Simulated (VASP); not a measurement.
# Si4HO8 (a cell with a defect) in VASP: further runs

One crystal, Si4HO8 (a cell with a defect), is run at these levels: PBE+D3(BJ), r2SCAN; tasks: single point.

Everything below comes from runs of VASP 6.6.1. Logs are shortened: lines on timing, memory, paths and dates and some standing lists are left out, and cuts for length are marked.

## Step 1: The structure

The cell holds a defect, 26 atoms: a = 7.400 Å, b = 7.400 Å, c = 7.400 Å, α = 90.00°, β = 90.00°, γ = 90.00°.

The cell was built by a generator and needn't be a form met in nature.

## Step 2: Single point, PBE+D3(BJ)

INCAR reads:

```
ALGO     = Normal         # electronic algorithm
EDIFF    = 1E-6           # SCF threshold, eV
ENCUT    = 450            # plane-wave cutoff, eV
GGA      = PE             # functional
ISIF     = 2              # what is computed and relaxed
ISMEAR   = 0              # smearing method
IVDW     = 12             # dispersion correction
LASPH    = True           # aspherical terms in the spheres
LCHARG   = False          # write CHGCAR
LREAL    = False          # projectors in reciprocal space
LWAVE    = False          # write WAVECAR
NELM     = 60             # most SCF steps
PREC     = Accurate       # precision mode
SIGMA    = 0.02           # smearing width, eV
```

KPOINTS reads:

```
k-points
0
Gamma
  2 2 2
```

POSCAR reads:

```
Si4HO8
1.0
    7.4000000000      0.0000000000      0.0000000000
    0.0000000000      7.4000000000      0.0000000000
    0.0000000000      0.0000000000      7.4000000000
Si O H
8 16 2
Direct
    0.0000000000      0.0000000000      0.0000000000
    0.0000000000      0.5000000000      0.5000000000
    0.5000000000      0.5000000000      0.0000000000
    0.5000000000      0.0000000000      0.5000000000
    0.7500000000      0.2500000000      0.7500000000
    0.2500000000      0.2500000000      0.2500000000
    0.2500000000      0.7500000000      0.7500000000
    0.7500000000      0.7500000000      0.2500000000
    0.1250000000      0.1250000000      0.1250000000
    0.8750000000      0.3750000000      0.6250000000
    0.3750000000      0.6250000000      0.8750000000
    0.6250000000      0.8750000000      0.3750000000
    0.3750000000      0.8750000000      0.6250000000
    0.8750000000      0.6250000000      0.3750000000
    0.6250000000      0.3750000000      0.8750000000
    0.1250000000      0.6250000000      0.6250000000
    0.8750000000      0.8750000000      0.1250000000
    0.3750000000      0.1250000000      0.3750000000
    0.3750000000      0.3750000000      0.1250000000
    0.8750000000      0.1250000000      0.8750000000
    0.6250000000      0.1250000000      0.6250000000
    0.1250000000      0.8750000000      0.8750000000
    0.1250000000      0.3750000000      0.3750000000
    0.6250000000      0.6250000000      0.1250000000
    0.4364864900      0.5000000000      0.5000000000
    0.5635135100      0.5000000000      0.5000000000
```

Potentials or basis: VASP PAW PBE potentials, release 64 (Si, O, H).

Run with:

```bash
$ cat potpaw_PBE.64/Si/POTCAR potpaw_PBE.64/O/POTCAR potpaw_PBE.64/H/POTCAR > POTCAR
$ mpirun -np 1 vasp_std > vasp.out
```

OUTCAR:

```text
EDIFF = 1E-6
   ENCUT = 450
   GGA = PE
   ISIF = 2
   ISMEAR = 0
   IVDW = 12
   LASPH = True
   LREAL = False
   NELM = 60
   PREC = Accurate
 IVDW          = 12

 ion  position               nearest neighbor table
   1  0.000  0.000  0.000-   9 1.60  17 1.60  20 1.60  22 1.60
   2  0.000  0.500  0.500-  10 1.60  14 1.60  16 1.60  23 1.60
   3  0.500  0.500  0.000-  11 1.60  15 1.60  19 1.60  24 1.60
   4  0.500  0.000  0.500-  12 1.60  13 1.60  18 1.60  21 1.60
   5  0.750  0.250  0.750-  10 1.60  15 1.60  20 1.60  21 1.60
   6  0.250  0.250  0.250-   9 1.60  18 1.60  19 1.60  23 1.60
   7  0.250  0.750  0.750-  11 1.60  13 1.60  16 1.60  22 1.60
   8  0.750  0.750  0.250-  12 1.60  14 1.60  17 1.60  24 1.60
   9  0.125  0.125  0.125-   1 1.60   6 1.60
  10  0.875  0.375  0.625-   2 1.60   5 1.60
  11  0.375  0.625  0.875-   3 1.60   7 1.60
  12  0.625  0.875  0.375-   4 1.60   8 1.60
  13  0.375  0.875  0.625-   4 1.60   7 1.60
  14  0.875  0.625  0.375-   2 1.60   8 1.60
[... 8 lines left out ...]
  23  0.125  0.375  0.375-   2 1.60   6 1.60
  24  0.625  0.625  0.125-   3 1.60   8 1.60
  25  0.436  0.500  0.500-
  26  0.564  0.500  0.500-

  LATTYP: Found a simple cubic cell.
 ALAT       =     7.4000000000

  Lattice vectors:

 A1 = (   7.4000000000,   0.0000000000,   0.0000000000)
 A2 = (   0.0000000000,   7.4000000000,   0.0000000000)
 A3 = (   0.0000000000,   0.0000000000,   7.4000000000)

Analysis of symmetry for initial positions (statically):
=====================================================================
 Subroutine PRICEL returns:
 Original cell was already a primitive cell.

 Routine SETGRP: Setting up the symmetry group for a
 simple cubic supercell.

 Subroutine GETGRP returns: Found  8 space group operations
 (whereof  8 operations were pure point group operations)
 out of a pool of 48 trial point group operations.

The static configuration has the point symmetry D_2d.

Analysis of symmetry for dynamics (positions and initial velocities):
=====================================================================
 Subroutine PRICEL returns:
 Original cell was already a primitive cell.

 Routine SETGRP: Setting up the symmetry group for a
 simple cubic supercell.

 Subroutine GETGRP returns: Found  8 space group operations
 (whereof  8 operations were pure point group operations)
 out of a pool of 48 trial point group operations.

The dynamic configuration has the point symmetry D_2d.

 Subroutine INISYM returns: Found  8 space group operations
 (whereof  8 operations are pure point group operations),
 and found     1 'primitive' translations

----------------------------------------------------------------------------------------

                                     Primitive cell

  volume of cell :     405.2240

  direct lattice vectors                    reciprocal lattice vectors
     7.400000000  0.000000000  0.000000000     0.135135135  0.000000000  0.000000000
     0.000000000  7.400000000  0.000000000     0.000000000  0.135135135  0.000000000
     0.000000000  0.000000000  7.400000000     0.000000000  0.000000000  0.135135135

  length of vectors
     7.400000000  7.400000000  7.400000000     0.135135135  0.135135135  0.135135135

  position of ions in fractional coordinates (direct lattice)
     0.000000000  0.000000000  0.000000000
     0.000000000  0.500000000  0.500000000
     0.500000000  0.500000000  0.000000000
     0.500000000  0.000000000  0.500000000
     0.750000000  0.250000000  0.750000000
     0.250000000  0.250000000  0.250000000
[... 18 lines left out ...]
     0.436486490  0.500000000  0.500000000
     0.563513510  0.500000000  0.500000000

  ion indices of the primitive-cell ions
   primitive index   ion index
                 1           1
                 2           2
                 3           3
                 4           4
                 5           5
                 6           6
[... 18 lines left out ...]
                25          25
                26          26

----------------------------------------------------------------------------------------

 KPOINTS: k-points

Automatic generation of k-mesh.
 Grid dimensions read from file:
 generate k-points for:    2    2    2

 Generating k-lattice:

  Cartesian coordinates                     Fractional coordinates (reciprocal lattice)
     0.067567568  0.000000000  0.000000000     0.500000000  0.000000000  0.000000000
     0.000000000  0.067567568  0.000000000     0.000000000  0.500000000  0.000000000
     0.000000000  0.000000000  0.067567568     0.000000000  0.000000000  0.500000000

  Length of vectors
     0.067567568  0.067567568  0.067567568

  Shift w.r.t. Gamma in fractional coordinates (k-lattice)
     0.000000000  0.000000000  0.000000000

 Subroutine IBZKPT returns following result:
 ===========================================

 Found      6 irreducible k-points:

 Following reciprocal coordinates:
            Coordinates               Weight
  0.000000  0.000000  0.000000      1.000000
  0.500000  0.000000  0.000000      1.000000
  0.000000  0.500000  0.000000      2.000000
  0.500000  0.500000  0.000000      2.000000
  0.000000  0.500000  0.500000      1.000000
  0.500000  0.500000  0.500000      1.000000
   k-points           NKPTS =      6   k-points in BZ     NKDIM =      6   number of bands    NBANDS=     79
   number of dos      NEDOS =    301   number of ions     NIONS =     26
   total plane-waves  NPLWV = 157464
   dimension x,y,z NGX =    54 NGY =   54 NGZ =   54
   dimension x,y,z NGXF=   108 NGYF=  108 NGZF=  108
   ions per type =               8  16   2
   NGX,Y,Z   is equivalent  to a cutoff of  12.13, 12.13, 12.13 a.u.
   NGXF,Y,Z  is equivalent  to a cutoff of  24.26, 24.26, 24.26 a.u.
 SYSTEM =  unknown system
   PREC   = accura    normal or accurate (medium, high low for compatibility)
   ISTART =      0    job   : 0-new  1-cont  2-samecut
   ICHARG =      2    charge: 1-file 2-atom 10-const
   ISPIN  =      1    spin polarized calculation?
   LNONCOLLINEAR =      F non collinear calculations
   LSORBIT =      F    spin-orbit coupling
   LASPH  =      T    aspherical Exc in radial PAW
   ENCUT  =  450.0 eV  33.07 Ry    5.75 a.u.  12.80 12.80 12.80*2*pi/ulx,y,z
   NELM   =     60;   NELMIN=  2; NELMDL= -5     # of ELM steps
   EDIFF  = 0.1E-05   stopping-criterion for ELM
   LREAL  =      F    real-space projection
   EDIFFG = 0.1E-04   stopping-criterion for IOM
   NSW    =      0    number of steps for IOM
   IBRION =     -1    ionic relax: 0-MD 1-quasi-New 2-CG
   NFREE  =      0    steps in history (QN), initial steepest desc. (CG)
   ISIF   =      2    stress and relaxation
   ISYM   =      2    0-nonsym 1-usesym 2-fastsym
   POTIM  = 0.5000    time-step for ionic-motion
   TEBEG  =    0.0;   TEEND  =   0.0 temperature during run
   PSTRESS=    0.0 pullay stress
   NELECT =     130.0000    total number of electrons
   NUPDOWN=      -1.0000    fix difference up-down
   EMIN   =  10.00;   EMAX   =-10.00  energy-range for DOS
   EFERMI =   0.00;   METHOD = LEGACY
   ISMEAR =     0;   SIGMA  =   0.02  broadening in eV -4-tet -1-fermi 0-gaus
   EFERMI_NEDOS =   21; number of points for ismear=-14 and -15
   IALGO  =     38    algorithm
   IMIX   =      4    mixing-type and parameters
     AMIX     =   0.40;   BMIX     =  1.00
     AMIX_MAG =   1.60;   BMIX_MAG =  1.00
  volume/ion in A,a.u.               =      15.59       105.18
  Fermi-wavevector in a.u.,A,eV,Ry     =   1.120704  2.117823 17.088609  1.255977
  Thomas-Fermi vector in A             =   2.257352
   LORBIT       =      0    0 simple, 1 ext, 2 COOP (PROOUT), +10 PAW based schemes
   GGA     = PE    functional components
   LHFCALC =     F    Hartree Fock is set to
   AEXX    =    0.0000 exact exchange contribution
   IVDW    =    12    specifies the selected vdW correction
   LEPSILON=     F    determine dielectric tensor
   LRPA    =     F    only Hartree local field effects (RPA)
 non-spin polarized calculation
 Gauss-broadening in eV      SIGMA  =   0.02
  energy-cutoff  :      450.00
  volume of cell :      405.22
 maximum number of plane-waves:      8836
 NGX is ok and might be reduce to    54
   NGX = 25   NGY = 25   NGZ = 25

 number of electron     129.9999972 magnetization

 Free energy of the ion-electron system (eV)
  ---------------------------------------------------
  ext. energy  EPLUGINS =         0.00000000
  ---------------------------------------------------
  free energy    TOTEN  =      -195.83835972 eV

  energy without entropy =     -195.83835972  energy(sigma->0) =     -195.83835972

 E-fermi :  -0.5768     XC(G=0):  -7.6607

 val. band max:       -0.7351383575   @ k =   0.5000   0.5000   0.5000
 cond. band min:       4.9733305300   @ k =   0.0000   0.0000   0.0000
 fundamental gap:      5.7084688876
 Fermi energy:        -0.5767587606

 k-point     1 :       0.0000    0.0000    0.0000
  band No.  band energies     occupation
      1     -20.2237      2.00000
      2     -19.4041      2.00000
      3     -19.3638      2.00000
      4     -19.3627      2.00000
      5     -19.3627      2.00000
      6     -19.3486      2.00000
[... 69 lines left out ...]
     76       8.4287      0.00000
     77       8.7686      0.00000

 k-point     2 :       0.5000    0.0000    0.0000
  band No.  band energies     occupation
      1     -20.0132      2.00000
      2     -19.9689      2.00000
      3     -19.3916      2.00000
      4     -19.3622      2.00000
      5     -19.3622      2.00000
      6     -19.3293      2.00000
[... 69 lines left out ...]
     76       8.7031      0.00000
     77       8.7113      0.00000

 k-point     3 :       0.0000    0.5000    0.0000
  band No.  band energies     occupation
      1     -20.0051      2.00000
      2     -19.9784      2.00000
      3     -19.3746      2.00000
      4     -19.3632      2.00000
      5     -19.3622      2.00000
      6     -19.3441      2.00000
[... 69 lines left out ...]
     76       8.6725      0.00000
     77       8.6946      0.00000

 k-point     4 :       0.5000    0.5000    0.0000
  band No.  band energies     occupation
      1     -19.8600      2.00000
      2     -19.8149      2.00000
      3     -19.7966      2.00000
      4     -19.7956      2.00000
      5     -18.8383      2.00000
      6     -18.8369      2.00000
[... 69 lines left out ...]
     76       8.2507      0.00000
     77       8.5466      0.00000

 k-point     5 :       0.0000    0.5000    0.5000
  band No.  band energies     occupation
      1     -19.8604      2.00000
      2     -19.8149      2.00000
      3     -19.7958      2.00000
      4     -19.7958      2.00000
      5     -18.8396      2.00000
      6     -18.8363      2.00000
[... 69 lines left out ...]
     76       8.2531      0.00000
     77       8.3024      0.00000

 k-point     6 :       0.5000    0.5000    0.5000
  band No.  band energies     occupation
      1     -19.8573      2.00000
      2     -19.8126      2.00000
      3     -19.7931      2.00000
      4     -19.7931      2.00000
      5     -18.8500      2.00000
      6     -18.8462      2.00000
[... 69 lines left out ...]
     76       7.7873      0.00000
     77       8.3607      0.00000
 [bands above 77 left out]

------------------------ aborting loop because EDIFF is reached ----------------------------------------

 Edisp (eV)   -2.66243

 E8    (eV) :    -0.8619

  FORCE on cell =-STRESS in cart. coord.  units (eV):
  Direction    XX          YY          ZZ          XY          YZ          ZX
  --------------------------------------------------------------------------------------
  -------------------------------------------------------------------------------------
  Total       1.81771     5.34514     5.34514     0.00000     0.00000     0.00000
  in kB       7.18687    21.13366    21.13366     0.00000     0.00000     0.00000
  external pressure =       16.48 kB  Pullay stress =        0.00 kB

 VOLUME and BASIS-vectors are now :
 -----------------------------------------------------------------------------
  energy-cutoff  :      450.00
  volume of cell :      405.22
      direct lattice vectors                 reciprocal lattice vectors
     7.400000000  0.000000000  0.000000000     0.135135135  0.000000000  0.000000000
     0.000000000  7.400000000  0.000000000     0.000000000  0.135135135  0.000000000
     0.000000000  0.000000000  7.400000000     0.000000000  0.000000000  0.135135135

 POSITION                                       TOTAL-FORCE (eV/Angst)
 -----------------------------------------------------------------------------------
      0.00000      0.00000      0.00000        -0.000000      0.000000     -0.000000
      0.00000      3.70000      3.70000        -0.000000      0.000000     -0.000000
      3.70000      3.70000      0.00000        -0.000000      0.000000     -0.000000
      3.70000      0.00000      3.70000        -0.000000      0.000000     -0.000000
      5.55000      1.85000      5.55000        -0.116507     -0.053970      0.053970
      1.85000      1.85000      1.85000         0.116507     -0.053970     -0.053970
[... 18 lines left out ...]
      3.23000      3.70000      3.70000         3.626244      0.000000      0.000000
      4.17000      3.70000      3.70000        -3.626244      0.000000     -0.000000
 -----------------------------------------------------------------------------------
    total drift:                               -0.000000     -0.000000     -0.000000

  FREE ENERGIE OF THE ION-ELECTRON SYSTEM (eV)
  ---------------------------------------------------
  free  energy   TOTEN  =      -198.5007912233 eV

  energy  without entropy=     -198.5007912233  energy(sigma->0) =     -198.50079122
```

It took 2 min on 1 thread of Intel Xeon 6975P-C (Granite Rapids), shared host; peak memory 0.45 GiB.

Results:

* Free energy: -198.5008 eV
* Largest force: 3.626 eV/Å
* Band gap on the k mesh: 5.71 eV, indirect (least direct gap 5.73 eV)
* Dispersion energy per atom: -0.102 eV

Forces on the atoms (eV/Å):
```
Si   0.000  0.000  0.000
Si   0.000  0.000  0.000
Si   0.000  0.000  0.000
Si   0.000  0.000  0.000
Si  -0.117 -0.054  0.054
Si   0.117 -0.054 -0.054
Si   0.117  0.054  0.054
Si  -0.117  0.054 -0.054
O   -0.012  0.008  0.008
O    0.042  0.037 -0.037
O   -0.041  0.018  0.036
O    0.041  0.036 -0.018
O   -0.041  0.036  0.018
O    0.042 -0.037  0.037
O    0.041 -0.018  0.036
O   -0.042 -0.037 -0.037
O    0.012 -0.008  0.008
O   -0.041 -0.036 -0.018
O   -0.041 -0.018 -0.036
O    0.012  0.008 -0.008
O    0.041 -0.036  0.018
O   -0.012 -0.008 -0.008
O   -0.042  0.037  0.037
O    0.041  0.018 -0.036
H    3.626  0.000  0.000
H   -3.626  0.000  0.000
```

Levels at points of the mesh, in eV from the valence-band top:
```
           k point  band 63  band 64  band 65  band 66  band 67  band 68
(0.00, 0.00, 0.00)    -0.03    -0.03    -0.03     5.71     7.23     8.20
(0.50, 0.00, 0.00)    -0.43    -0.37    -0.37     6.16     6.85     7.74
(0.00, 0.50, 0.00)    -0.41    -0.38    -0.38     6.43     6.84     7.37
(0.50, 0.50, 0.00)    -0.28    -0.25    -0.25     6.65     7.22     7.28
(0.00, 0.50, 0.50)    -0.29    -0.24    -0.24     7.21     7.21     7.25
(0.50, 0.50, 0.50)    -0.03    -0.02     0.00     6.79     7.58     7.58
```

Caveat: the k mesh is coarse (spacing up to 0.42 Å⁻¹), so the values aren't converged; the cutoff is under 1.25 times the usual one of these potentials, so pressure, stress and relaxed cells hold a basis-set (Pulay) error.

(Part 1 of 2 ends here.)
